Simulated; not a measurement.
An ordered 4-atom cell of Sr2TeS on the rocksalt lattice (P4/mmm), relaxed with r2SCAN. Space group P4/mmm (No. 123), tetragonal; a = 4.533 Å, c = 6.414 Å in the conventional setting, 32.95 Å³ an atom. S is surrounded by 6 Sr at 3.21 Å; Sr is surrounded by 4 Te at 3.21 Å and 2 S at 3.21 Å; Te is surrounded by 6 Sr at 3.21 Å; Sr is surrounded by 4 S at 3.21 Å and 2 Te at 3.21 Å.

```
S Sr Te
1.0
     4.53336    0.00000    0.00000
     0.00000    4.53336    0.00000
     0.00000    0.00000    6.41372
S Sr Te
1 2 1
Cartesian
  0.0000 0.0000 0.0000
  0.0000 0.0000 3.2069
  2.2667 2.2667 0.0000
  2.2667 2.2667 3.2069
```

The questions ask for values computed with a PAW code on this geometry. Non-magnetic throughout. Whether this structure exists isn't addressed.

**Question.** What gap does r2SCAN give, and where are the band edges?

**Answer.** The r2SCAN gap is direct at Γ: 2.38 eV.

**Question.** How does the gap change from r2SCAN to PBE (6×6×4)?

**Answer.** With PBE the gap is 1.97 eV and direct, at Γ. The gap differs by -0.41 eV from r2SCAN's.

**Question.** What does PBE+SOC give for the gap (6×6×4 mesh)?

**Answer.** The PBE+SOC gap is direct at Γ: 1.75 eV. Spin-orbit coupling itself accounts for -0.22 eV. The gap differs by -0.63 eV from r2SCAN's.

**Question.** What does HSE06 give for the gap (4×4×4 mesh)?

**Answer.** The HSE06 gap is direct at Γ: 2.77 eV. The gap differs by +0.39 eV from r2SCAN's.

**Question.** Estimate the gap with PBE0 on 4×4×4.

**Answer.** With PBE0 the gap is 3.44 eV and direct, at Γ. The gap differs by +1.06 eV from r2SCAN's.

**Question.** What does G0W0@PBE with 393 empty bands, a screening cutoff of 120 eV and a 4×4×2 mesh give?

**Answer.** 3.16 eV (the shift on the mesh added to PBE's least gap). Over the mesh points the PBE gap of 1.96 eV becomes a quasiparticle gap of 3.15 eV (direct at Γ), a change of +1.19 eV. Renormalisation factors Z lie between 0.74 and 0.80. G0W0 here is at a finite number of bands, screening cutoff and k mesh, not at the basis limit.

**Question.** Roughly how does the cost of the HSE06 run (4×4×4) compare with r2SCAN's (6×6×4)?

**Answer.** About 9 times as much (7 core-minutes against 40 core-seconds, on 2 threads of Arm Neoverse N1, with other jobs on the host).

**Question.** Going by these computed values, what does each step up buy?

**Answer.** Taking G0W0@PBE (393 empty bands, 120 eV, 4×4×2), 3.16 eV, as the yardstick (a computed one, not at the basis limit), PBE0 comes nearest, +0.28 eV off, at about 9 times r2SCAN's cost; G0W0 itself took about 16 times r2SCAN's cost. The others: HSE06 -0.39, r2SCAN -0.78, PBE -1.19 eV. The yardstick's own error is a tenth of an eV or more. r2SCAN covers 51 % of the step from PBE to HSE06, while HSE06 needs about 9 times r2SCAN's cost (on a coarser mesh). For gaps to 0.1 eV, spin-orbit coupling (up to 0.22 eV here) has to be included. Among these functionals the gap stays direct.

Only the levels marked +SOC include spin-orbit coupling.

The meshes of the hybrids are coarse, so their gaps aren't converged to the digits shown.
